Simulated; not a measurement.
SnS (zincblende), relaxed with r2SCAN in a PAW code. It is cubic, F-43m (No. 216); conventional cell a = 6.480 Å, 34.02 Å³ an atom. Sn has 4 S at 2.81 Å; S has 4 Sn at 2.81 Å.

The axes x, y and z are those of this cell:
```
CELL_PARAMETERS angstrom
0.00000 3.24013 3.24013
3.24013 0.00000 3.24013
3.24013 3.24013 0.00000
ATOMIC_POSITIONS crystal
Sn 0.00000 0.00000 0.00000
S 0.25000 0.25000 0.25000
```

Unstrained: The HSE06 gap is indirect, 0.471 eV (W to X), below the direct gap of 1.135 eV at X. Meshes: HSE06 6×6×6. Strains are changes of length per length. After each strain the atoms were relaxed again with r2SCAN within the symmetry that the strain leaves, so tilts or polar shifts that break it weren't tested; points keep the names that they have in the unstrained zone. Note: simulated data, non-magnetic, for a generated structure that need not be the stable one.

Task: Apply uniaxial -2.47 % along [111], other directions held. How far does the gap move, against the unstrained cell?

Result: HSE06: the gap goes from 0.471 to 0.395 eV (-0.076 eV).

Spin-orbit coupling is left out, which matters wherever the heavy atoms make up the band edges.

Time and hardware: of two timed runs behind this (HSE06 single point; inputs of 2 atoms), the shorter needed 41 s of wall time and the longer 1.8 min, on 2 to 4 threads (processor not recorded). The program was a development build.
